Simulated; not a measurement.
A crystal relaxed with r2SCAN has space group R3m:H (No. 160) and a = 4.569 Å, c = 44.752 Å.

```json
{"atom": "Xx", "site": "3a", "x": "0.0000", "y": "0.0000", "z": "0.0001"}
{"atom": "In", "site": "3a", "x": "0.6667", "y": "0.3333", "z": "0.0814"}
{"atom": "In", "site": "3a", "x": "0.3333", "y": "0.6667", "z": "0.1666"}
{"atom": "In", "site": "3a", "x": "0.0000", "y": "0.0000", "z": "0.2517"}
{"atom": "Sb", "site": "3a", "x": "0.6667", "y": "0.3333", "z": "0.0178"}
{"atom": "Sb", "site": "3a", "x": "0.3333", "y": "0.6667", "z": "0.1034"}
{"atom": "Sb", "site": "3a", "x": "0.0000", "y": "0.0000", "z": "0.1885"}
{"atom": "Sb", "site": "3a", "x": "0.6667", "y": "0.3333", "z": "0.2738"}
```

The r2SCAN gap is direct at Γ: 0.40 eV. The HSE06 gap is direct at Γ: 0.66 eV. PBE gives a gap of zero: filled and empty bands touch at Γ. Meshes: r2SCAN 6×6×6, HSE06 4×4×4, PBE 6×6×6.

Task: Which element is Xx?
A. Tl
B. Ga
C. B
D. Al

Result: D. Xx is Al: AlIn3Sb4 as one 8-atom ordering (R3m) on the zincblende lattice. Al has 4 Sb at 2.67–2.75 Å; In has 4 Sb at 2.82–2.84 Å; In has 4 Sb at 2.81–2.83 Å; In has 4 Sb at 2.82–2.83 Å; Sb has 3 Al at 2.75 Å and 1 In at 2.84 Å; Sb has 4 In at 2.82–2.83 Å; Sb has 4 In at 2.81–2.83 Å; Sb has 1 Al at 2.67 Å and 3 In at 2.82 Å.

No spin polarisation. The prototype was imposed, so other structures may be more stable.

Spin-orbit coupling is left out, which matters wherever the heavy atoms make up the band edges.

Wall-clock times with 8 atoms in the input: PBE band structure, 52 s; r2SCAN single point, 58 s; PBE relaxation, 1.9 min; r2SCAN relaxation, 5.7 min; HSE06 single point, 14 min. They ran on 4 threads of Arm Neoverse N1. Launch command: `dft run input.yaml --threads 4 --pin off --max-ram 6451MiB --backend cpu --events-out ev --progress --plain --runs-dir out`. Each time covers all that its run computed. The hosts were shared, so the times are rough. The program was a development build.
